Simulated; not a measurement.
# Structures of CaSn2Ir: which is lowest?

Plane-wave DFT with scalar-relativistic PAW potentials, cutoff 420 eV, Γ-centred meshes chosen by cell and gap, Gaussian smearing with energies taken to zero width. Every cell was relaxed (cell and atoms) in a run of its own, within the symmetry of its start. Functional: PBE.

Relaxed structures (starts from databases or built by putting these elements on another compound's sites):
A. R-3m, 4 atoms in the computed cell, a = 4.453 Å, c = 16.855 Å; sites (symmetry × multiplicity) Ca -3m × 3, Sn 3m × 6, Ir -3m × 3; start: built
B. P6_3/mmc, 8 atoms in the computed cell, a = 3.902 Å, c = 18.856 Å; sites (symmetry × multiplicity) Ca -6m2 × 2, Sn 3m. × 4, Ir -3m. × 2; start: built

Q: Rank them by energy. Could pressure change the order?

A:
```csv
structure,group,E − E(lowest) (meV/atom),V (Å³/atom),gap on mesh (eV)
A,R-3m,0.0,24.12,0.00
B,P6_3/mmc,438,31.08,0.00
```

A is lowest, 438 meV/atom under B. The lowest is also the densest of these, so pressure wouldn't bring one of the others in at first order. Other structures may lie lower than all of these, and vibrations aren't counted.

Spin-orbit coupling is left out, which matters for the bands of heavy elements.

Run times: of two timed runs behind this (PBE cell relaxation; inputs of 4 to 8 atoms), the shorter needed 2.3 min of wall time and the longer 2.4 min, on one thread of Arm Neoverse V1. Launch command: `dft run input.yaml --threads 1 --pin off --max-ram 2560MiB --backend cpu --events-out ev --progress --plain --runs-dir out`. The hosts were shared, so the times are rough. The program was a development build.
